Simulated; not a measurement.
All numbers below come from an electronic-structure code, DFT PBE, scalar-relativistic, plane waves, PAW. All cells share a 420 eV cutoff and Γ-centred k meshes spaced at most about 0.3 Å⁻¹ (about 0.25 or finer for metals, 2π included). Spin is collinear.

Each guess is relaxed in cell and atoms at zero pressure, on a coarse mesh first where it starts far from rest and then on a converged one. The steps can't lower the symmetry of the start, but it can rise. Energies are static (0 K, no zero-point motion).

Two unrelaxed guesses for Ni₃Pt₂:

A. (collinear spin from parallel moments)

```yaml
crystal:
  lattice:
    - [1.30143, 0.75138, 10.62616]
    - [-1.30143, 0.75138, 10.62616]
    - [0.00000, -1.50277, 10.62616]
  atoms:
    - { symbol: Ni, position: [0.30000, 0.30000, 0.30000] }
    - { symbol: Ni, position: [0.50000, 0.50000, 0.50000] }
    - { symbol: Ni, position: [0.70000, 0.70000, 0.70000] }
    - { symbol: Pt, position: [0.90000, 0.90000, 0.90000] }
    - { symbol: Pt, position: [0.10000, 0.10000, 0.10000] }
```

B. (collinear spin from parallel moments)

```yaml
crystal:
  lattice:
    - [2.61098, 0.00000, 0.00000]
    - [-1.30549, 2.26118, 0.00000]
    - [0.00000, 0.00000, 21.12038]
  atoms:
    - { symbol: Ni, position: [0.33333, 0.66667, 0.90000] }
    - { symbol: Ni, position: [0.33333, 0.66667, 0.10000] }
    - { symbol: Ni, position: [0.33333, 0.66667, 0.50000] }
    - { symbol: Ni, position: [0.66667, 0.33333, 0.80000] }
    - { symbol: Ni, position: [0.66667, 0.33333, 0.00000] }
    - { symbol: Ni, position: [0.66667, 0.33333, 0.20000] }
    - { symbol: Pt, position: [0.33333, 0.66667, 0.70000] }
    - { symbol: Pt, position: [0.33333, 0.66667, 0.30000] }
    - { symbol: Pt, position: [0.66667, 0.33333, 0.40000] }
    - { symbol: Pt, position: [0.66667, 0.33333, 0.60000] }
```

Question: Do they relax into the same structure? If not, which is lower?

Answer: No. A ends lower, by 82 meV/atom. A: R-3m at 12.5 Å³/atom → R-3m at 13.1 Å³/atom; B: P-6m2 at 12.5 Å³/atom → P-6m2 at 13.2 Å³/atom. Counting all near atoms (those within 1.25 times the shortest distance at each site; a plus sign parts nearer from farther groups), the end of A has Ni 12, Pt 12 and the end of B has Ni 12, Pt 9+3. End of A. Conventional cell: a = 2.687 Å, c = 31.527 Å. Ni on a site of symmetry 3m is surrounded by 3 Ni at 2.46 Å, 3 Pt at 2.66 Å and 6 Ni at 2.69 Å; Ni on a site of symmetry -3m is surrounded by 6 Pt at 2.65 Å and 6 Ni at 2.69 Å; Pt has 6 Ni at 2.65–2.66 Å and 6 Pt at 2.69 Å. End of B. Conventional cell: a = 2.676 Å, c = 21.320 Å. Ni on a site of symmetry 3m is surrounded by 6 Ni at 2.46 Å and 6 Ni at 2.68 Å; Ni on a site of symmetry -6m2 is surrounded by 6 Pt at 2.65 Å and 6 Ni at 2.68 Å; Pt on its first site has 3 Ni at 2.65 Å, 6 Pt at 2.68 Å and 3 Pt at 2.95 Å; 3 more sites not described.

Ends held by symmetry can be saddle points. Neither end is the lowest form computed: that has Ni and Pt ordered on fcc sites, space group C2/m (No. 12) and lies 53 meV/atom below the better end. These runs have no spin–orbit coupling, which can matter for Pt. Another magnetic order may lie lower. Some structure types and database cells were kept out of the candidates from the start, so a known form may be missing.
